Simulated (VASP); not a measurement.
## From an unnamed-code input to VASP: MgTe (rocksalt)

Unnamed-code input

```yaml
crystal:
  lattice:
    - [0.0, 2.9879090733, 2.9879090733]
    - [2.9879090733, 0.0, 2.9879090733]
    - [2.9879090733, 2.9879090733, 0.0]
  atoms:
    - { symbol: Mg, position: [0.0, 0.0, 0.0] }
    - { symbol: Te, position: [0.5, 0.5, 0.5] }
kpoints:
  mp_grid: { grid: [6, 6, 6] }
hamiltonian:
  xc: pbesol
scf:
  occupations: { method: fermi_dirac, width: 0.02 }
relax:
  f_tol: 0.005
  cell: {}
```

Question: Translate this input to VASP.

Answer: 

INCAR

```
SIGMA = 0.02
ISMEAR = -1
NELM = 120
PREC = Accurate
LWAVE = .FALSE.
ISIF = 3
EDIFFG = -5E-3
ENCUT = 600
IBRION = 2
NSW = 40
LCHARG = .FALSE.
GGA = PS
EDIFF = 1E-7
NBANDS = 11
LASPH = .TRUE.
LREAL = .FALSE.
```

KPOINTS

```
KPOINTS created by Atomic Simulation Environment
0
Gamma
6 6 6
0 0 0
```

POSCAR

```
Mg Te
 1.0000000000000000
    -0.0000000000000000    2.9879090732892584    2.9879090732892584
     2.9879090732892584   -0.0000000000000000    2.9879090732892584
     2.9879090732892584    2.9879090732892584    0.0000000000000000
 Mg  Te
   1   1
Cartesian
  0.0000000000000000  0.0000000000000000  0.0000000000000000
  2.9879090732892584  2.9879090732892584  2.9879090732892584
```

VASP ran with the recommended PBE PAW datasets (8 valence electrons in the cell). Other inputs would serve too.

```tsv
	unnamed code	VASP
relaxed cell vector lengths	4.178, 4.178, 4.178 Å	4.178, 4.178, 4.178 Å
relaxed cell volume	51.57 Å³	51.55 Å³
```

Datasets and cutoffs are each program's own. VASP's cell holds 8 valence electrons and the unnamed code's 26.

Run time: the PBEsol relaxation behind this (2 atoms in its input) took 15 s on one MPI rank of Intel Xeon Platinum 8488C. The command was `mpirun -np 1 vasp_std`. The host was shared with other jobs.
